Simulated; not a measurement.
## Ga started in the widest void in zincblende GaN, 65 atoms, charge −1

All numbers come from an electronic-structure code (PAW, plane waves, no spin–orbit coupling) at the single k point (¼, ¼, ¼) without its symmetry partners. The atoms were relaxed with PBEsol in a fixed cell; other functionals are single points on those atoms unless said otherwise. The valence top and gap of the host come from its small cell on a dense mesh, with the band extrema sought between the mesh points, lined up by the mean potential, PBEsol gap 1.70 eV, HSE06 gap 3.00 eV. The charge correction uses an assumed dielectric constant of 9.7.

Relaxed structure:

```xyz
65
Lattice="8.9962 0.0000 0.0000 0.0000 8.9962 0.0000 0.0000 0.0000 8.9962" Properties=species:S:1:pos:R:3 pbc="T T T"
Ga    8.9731    0.0055    8.9585
Ga    8.9642    8.9752    4.5216
Ga    8.9911    4.5436    8.9649
Ga    8.9408    4.5784    4.5308
Ga    4.5047    0.0253    0.0033
Ga    4.4716    0.1357    4.3999
Ga    4.4644    4.5021    0.0190
Ga    4.4018    4.3567    4.3472
Ga    2.1894    2.2516    8.9530
Ga    2.0512    2.2976    4.6712
Ga    2.2519    6.7858    8.9879
Ga    2.2483    6.8191    4.5182
Ga    6.8143    2.2954    8.8929
Ga    6.8705    2.2879    4.6821
Ga    6.7062    6.7463    8.9579
Ga    6.6717    6.7290    4.5159
Ga    2.1223    8.9525    2.2376
Ga    2.2507    8.9959    6.7484
Ga    2.1682    4.6067    2.2846
Ga    2.2359    4.5504    6.7888
Ga    6.8417    8.8121    2.2280
Ga    6.7014    0.0001    6.7557
Ga    6.8531    4.6284    2.2145
Ga    6.6819    4.5457    6.7417
Ga    8.9559    2.2798    2.2466
Ga    8.9887    2.2759    6.8139
Ga    0.0104    6.7527    2.2415
Ga    8.9695    6.7742    6.7432
Ga    5.6151    1.8883    2.5672
Ga    4.4593    2.2746    6.7949
Ga    4.4620    6.7816    2.2470
Ga    4.4689    6.7504    6.7054
Ga    3.5426    2.6234    2.7397
N     1.0605    1.1385    1.1042
N     1.0111    1.0951    5.7219
N     1.0995    5.6713    1.0944
N     1.1237    5.6706    5.6384
N     5.8995    0.9972    0.9170
N     5.6046    1.1750    5.6656
N     5.5987    5.6459    1.1258
N     5.5317    5.5795    5.5802
N     3.1994    3.4536    1.0075
N     3.3013    3.3712    5.7268
N     3.3536    7.9271    1.1262
N     3.3938    7.9294    5.6158
N     7.8821    3.4175    1.0799
N     7.9245    3.4457    5.7419
N     7.9148    7.8007    1.0597
N     7.8083    7.8675    5.6281
N     2.9190    0.9749    3.5757
N     3.3522    1.1208    7.8940
N     3.3245    5.7317    3.3634
N     3.3714    5.6669    7.8885
N     7.8517    1.1176    3.3694
N     7.8780    1.1139    7.8252
N     7.8944    5.7372    3.3889
N     7.8404    5.6473    7.8513
N     0.9986    3.4234    3.4055
N     1.0937    3.4149    7.8708
N     1.0439    7.8436    3.3890
N     1.1141    7.8796    7.8636
N     6.0615    3.5596    3.4992
N     5.6046    3.4068    7.8850
N     5.6009    7.8650    3.3658
N     5.5843    7.8599    7.8531
```

Chemical potentials μ are those of reference phases of the elements at zero temperature by the same functional (the usual solids, diamond for C, grey Sn, and the molecules H2, N2, O2, F2, Cl2, Br2 and S8).

| functional | E(defect) − E(host) − Σ nμ + q·E_VBM (eV) | monopole (eV) | alignment (eV) | formation energy at E_F = VBM (eV) | moment (μB) | wall time, shared host |
| --- | --- | --- | --- | --- | --- | --- |
| PBEsol | 11.38 | 0.23 | -0.11 | 11.50 | 0 (no spin) | 24 s on NVIDIA GB300 (relaxation) |
| HSE06 | 13.16 | 0.23 | -0.10 | 13.29 | 0 (no spin) | 23 s on NVIDIA GB300 |

(1) How does the monopole term follow by hand for this cubic cell?

HSE06 one-electron levels near the gap (the ten most localised at most), from the host's valence top, not corrected for the charge's images:

```tsv
level (eV)	spin	filling	atoms sharing it	element of the atom with most weight
-0.30	both	2.00	30.8	spread
0.01	both	2.00	40.4	spread
0.03	both	2.00	37.4	spread
2.29	both	2.00	9.1	N
2.78	both	2.00	13.0	Ga
```

The charge may sit partly in a band of the host, at the cell's one k point and not at the band edge; then the formation energy is too high and the charge correction doesn't apply as it stands.

All elements are taken at their own reference at once; growth conditions shift these energies, within the limits that competing phases set.

One k point and a cell of this size can leave errors of several tenths of an eV in such numbers.

Results:

(1) q²·α·e²/(4πε₀)/(2εL) with the Madelung constant α = 2.837 and e²/4πε₀ = 14.40 eV·Å: 1 × 2.837 × 14.40 / (2 × 9.7 × 8.996) = 0.23 eV.
